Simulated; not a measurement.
## Structure search: one BeZn₂O₃ candidate

Computed with DFT PBE, scalar-relativistic, plane waves, PAW. Cutoff 420 eV, Gaussian smearing, Γ-centred meshes. Cell and atoms relax first on a coarse mesh, the cell is then made exact in the group found at 0.06 to 0.08 Å, and last on a converged mesh; the steps can't lower the symmetry of their start. No spin polarisation.

The guess for BeZn₂O₃ was proposed by analogy with related compounds (Cmc2_1, No. 36). Its size is a guess.

```cif
data_structure
_symmetry_space_group_name_H-M 'Cmc2_1'
_symmetry_Int_Tables_number 36
_cell_length_a 9.2100
_cell_length_b 5.3200
_cell_length_c 4.9500
_cell_angle_alpha 90.000
_cell_angle_beta 90.000
_cell_angle_gamma 90.000
_cell_volume 242.54
loop_
_atom_site_label
_atom_site_type_symbol
_atom_site_symmetry_multiplicity
_atom_site_Wyckoff_symbol
_atom_site_fract_x
_atom_site_fract_y
_atom_site_fract_z
_atom_site_occupancy
Be1 Be 4 a 0.50000 0.33000 0.49200 1
Zn1 Zn 8 b 0.67300 0.84500 0.50000 1
O1 O 8 b 0.64460 0.19230 0.41080 1
O2 O 4 a 0.50000 0.61350 0.34560 1
```

The zero of energy is the elements' standard structures at the same level (O₂ as a molecule); no fitted shifts are applied.

Question: Where does the relaxation end?

Answer: The symmetry stays Cmc2_1 (No. 36). The volume per atom grows by 0.9 %, from 10.1 to 10.2 Å³. The shortest distance goes from 1.57 Å (Be–O) to 1.67 Å (Be–O). Conventional cell: a = 9.286 Å, b = 5.353 Å, c = 4.924 Å. Around Be lie 4 O at 1.67–1.69 Å; Zn is surrounded by 4 O at 2.00–2.01 Å; O on a site of symmetry 1 is surrounded by 1 Be at 1.67 Å and 3 Zn at 2.00–2.01 Å; O on a site of symmetry m is surrounded by 2 Be at 1.67–1.69 Å and 2 Zn at 2.00 Å.

```
Be Zn O
1.0
     4.64313   -2.67675    0.00000
     4.64313    2.67675    0.00000
     0.00000    0.00000    4.92376
Be Zn O
2 4 6
Cartesian
  4.6431 -1.8447 2.4536
  4.6431 1.8447 4.9155
  6.1264 0.9396 2.4627
  6.1264 -0.9396 0.0008
  3.1599 -0.9396 0.0008
  3.1599 0.9396 2.4627
  6.0026 -1.0024 2.9182
  3.2836 -1.0024 2.9182
  4.6431 2.0292 3.2339
  6.0026 1.0024 0.4563
  3.2836 1.0024 0.4563
  4.6431 -2.0292 0.7720
```

Question: Give its energy and gap.

Answer: The formation energy is −1.834 eV/atom. The gap on the 6×6×6 mesh of the 12-atom cell is 2.07 eV.

Whether it is stable depends on the other phases of the system, which aren't compared here.

The last run used Gaussian smearing of 0.02 eV. Kohn–Sham gaps at this level usually fall short of measured ones. A later test with randomly moved atoms came back to the same energy, though modes that don't fit the test's cell weren't probed.

Timing: of two of the runs behind this (PBE cell relaxation; inputs of 12 atoms), the shorter needed 38 s of wall time and the longer 2.4 min, on one thread of Arm Neoverse V2. Launch command: `dft run input.yaml --threads 1 --pin off --max-ram 2560MiB --backend cpu --events-out ev --progress --plain --runs-dir out`. The hosts were shared, so the times are rough. The program was a development build.
